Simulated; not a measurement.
## Stability checks on a candidate for NaHf2N3

It was reached by relaxing an invented guess, and it needn't be the stable form of this composition.

Theory: DFT PBE, scalar-relativistic, plane waves, PAW. The final run on the 6-atom cell used 420 eV, a Γ-centred 12×12×12 mesh, 0.10 eV smearing and no spin polarisation.

Space group P6/mmm (No. 191). a = 5.731 Å, b = 5.731 Å, c = 2.910 Å, α = 90.00°, β = 90.00°, γ = 120.00°
```tsv
atom	site	symmetry	x	y	z
Na	1a	6/mmm	0.0000	0.0000	0.0000
Hf	2c	-6m2	0.3333	0.6667	0.0000
N	3g	mmm	0.5000	0.0000	0.5000
```

The zero of energy is the elements' standard structures at the same level (N₂ as a molecule); no fitted shifts are applied.

Problem. These tests were run: energy against the elements; phonons at Γ. What do they show?

Solution.

| test | result |
| --- | --- |
| energy against the elements | −1.14 eV/atom |
| phonons at Γ | imaginary modes down to 118i cm⁻¹ |

It fails one test: phonons at Γ. So it isn't even a local minimum.

These runs have no spin–orbit coupling, which can matter for Hf. The run for the phonons used a 12×12×12 k mesh and Fermi–Dirac smearing of 0.15 eV.

Wall-clock times, where recorded: PBE single point (6 atoms), 1.9 s; PBE cell relaxation (6 atoms), 14 s; PBE phonon run, 4.2 min. They ran on 4 threads of Arm Neoverse V2. Each time covers all that its run computed. The hosts were shared with other jobs. The program was a development build.
